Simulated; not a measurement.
Single point with PBE, with U = 3.71 eV and J = 0.41 eV on Yb f (all-electron-ortho-atomic projectors), collinear spin. Cutoff 420 eV, PAW datasets, 6×6×4 Γ-centred k mesh, fermi-dirac filling (width 0.0582 eV).

Computed maps in the lattice plane spanned by a (left to right, 4.28 Å, 13 points from zero) and b (bottom to top, 4.28 Å, 13 points from zero), 120° apart, at height 0.480 along c. The fields are smooth PAW ones with compensation charges, not the true ones near nuclei.

Valence density. Digits on a logarithmic scale: 0 up to 0.03 e/Å³, each further digit a factor of 1.6, 9 from 1.3 e/Å³ up:
```
9996677766999
9966799766999
7668999866788
6679999766666
6799999766776
6799997678987
6778776799997
6666667999997
6666668999986
7997679999976
9998678998768
9998667776689
9997666666799
```

ELF. Ten even steps from '0' (0.00) to '9' (0.78):
```
9962566652699
9624544542699
3245101542355
2551001552222
5640004653443
5641146534543
5655565356653
5544553567653
2222234677643
3663245666542
9995244554425
9995233333259
8993255552399
```

**Question.** The cell is YbGeAu. Which atoms lie within 0.2 Å of this plane, and where (fractions of a and b)?

**Answer.** Ge at (0.33, 0.67), Yb at (0.00, 0.00). The whole cell:
```
Ge Au Yb
1.0
     4.27608    0.00000    0.00000
    -2.13804    3.70320    0.00000
     0.00000    0.00000    7.06411
Ge Au Yb
2 2 2
Direct
  0.33330 0.66670 0.48000
  0.66660 0.33330 0.98000
  0.33330 0.66670 0.04600
  0.66660 0.33330 0.54600
  0.00000 0.00000 0.00000
  0.00000 0.00000 0.50000
```

The state carries no moments; the state need not be the lowest.

Origin: a known structure type with other elements, at an estimated volume, so it need not be a known compound. Caveats: atoms or cell far from equilibrium.

Run time: the run behind this (6 atoms in its input) needed 2 min of wall time on one thread (processor not recorded). The program was a development build.
